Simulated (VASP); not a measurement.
Here is a VASP 6.6.1 calculation.

The input POSCAR:

```
CdI2
1.0
    0.0000000000      3.7993383372      3.7993383372
    3.7993383372      0.0000000000      3.7993383372
    3.7993383372      3.7993383372      0.0000000000
Cd I
1 2
Direct
    0.0000000000      0.0000000000      0.0000000000
    0.2500000000      0.2500000000      0.2500000000
    0.7500000000      0.7500000000      0.7500000000
```

Contents of INCAR.step1:

```
ALGO     = Normal         # electronic algorithm
EDIFF    = 1E-5           # SCF threshold, eV
ENCUT    = 520            # plane-wave cutoff, eV
GGA      = PE             # functional
ISIF     = 2              # what is computed and relaxed
ISMEAR   = -1             # smearing method
LASPH    = True           # aspherical terms in the spheres
LCHARG   = False          # write CHGCAR
LREAL    = False          # projectors in reciprocal space
LWAVE    = True           # write WAVECAR
NBANDS   = 20             # bands
NELM     = 100            # most SCF steps
PREC     = Accurate       # precision mode
SIGMA    = 0.02           # smearing width, eV
```

INCAR.step2

```
ALGO     = Normal         # electronic algorithm
EDIFF    = 1E-6           # SCF threshold, eV
ENCUT    = 520            # plane-wave cutoff, eV
GGA      = PE             # functional
HFSCREEN = 0.2079         # screening, 1/A
ISIF     = 2              # what is computed and relaxed
ISMEAR   = -1             # smearing method
ISTART   = 1            
LASPH    = True           # aspherical terms in the spheres
LCHARG   = False          # write CHGCAR
LHFCALC  = True           # exact exchange
LREAL    = False          # projectors in reciprocal space
LWAVE    = False          # write WAVECAR
NBANDS   = 20             # bands
NELM     = 100            # most SCF steps
PREC     = Accurate       # precision mode
PRECFOCK = Normal       
SIGMA    = 0.02           # smearing width, eV
```

Contents of KPOINTS:

```
k-points
0
Gamma
  4 4 4
```

Potentials or basis: VASP PAW PBE potentials, release 64 (Cd, I).

Command:

```sh
$ cat potpaw_PBE.64/Cd/POTCAR potpaw_PBE.64/I/POTCAR > POTCAR
$ cp INCAR.step1 INCAR
$ mpirun -np 1 vasp_std > vasp.out
$ cp INCAR.step2 INCAR
$ mpirun -np 1 vasp_std > vasp.out
```

Q: Predict the pressure.

A: -0.3 GPa.

Q: Estimate the band gap on the k mesh.

A: 0.08 eV, indirect (least direct gap 1.21 eV).

Caveat: the PAW data sets were made with another functional, which shifts forces and pressure a little; spin-orbit coupling is left out, which moves the levels of the heavy elements. A k mesh can miss the band edges.

The HSE06 single point behind this (3 atoms in its input) took 21 min of wall time on one MPI rank of Intel Xeon Platinum 8488C (Sapphire Rapids). The host was shared with other jobs, which can slow a run.
